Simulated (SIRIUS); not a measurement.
HfS2:

```
Hf S
1.0
     4.86015    0.00000    0.00000
     0.00000    4.86015    0.00000
     0.00000    0.00000    3.82995
Hf S
1 2
Direct
  0.00000 0.00000 0.00000
  0.50000 0.00000 0.00000
  0.00000 0.50000 0.00000
```

The cell was built by a generator and needn't be a form met in nature.

Base run:

* Program: SIRIUS 7.10.0
* Functional: PBE
* Potentials or basis: PseudoDojo 0.4.1 PBE standard (scalar relativistic)
* Cutoff: 807 eV
* Density cutoff: 3227 eV
* k mesh: 6 × 6 × 7
* Occupations: fermi-dirac, width 0.05 eV
* Spin: no spin polarisation
* Hubbard terms: Hf d U = 8 eV

Its results: band gap on the k mesh none (metal or under the smearing width); pressure 4.5 GPa.

**Question.** The run is repeated on the same cell with these changes: hubbard terms from Hf d U = 8 eV to Hf d U = 4 eV. What comes out?

**Answer.** Band gap on the k mesh none (metal or under the smearing width); pressure 1.9 GPa.

Caveats: this functional lacks dispersion, which binds the layers, so the pressure and a relaxed spacing across them are unreliable; U without spin polarisation on a metal has little footing.

Run times: of two timed runs behind this (PBE+U single point; inputs of 3 atoms), the shorter took 2 min of wall time and the longer 2.9 min, on one thread of Arm Neoverse V2. The hosts were shared with other jobs.
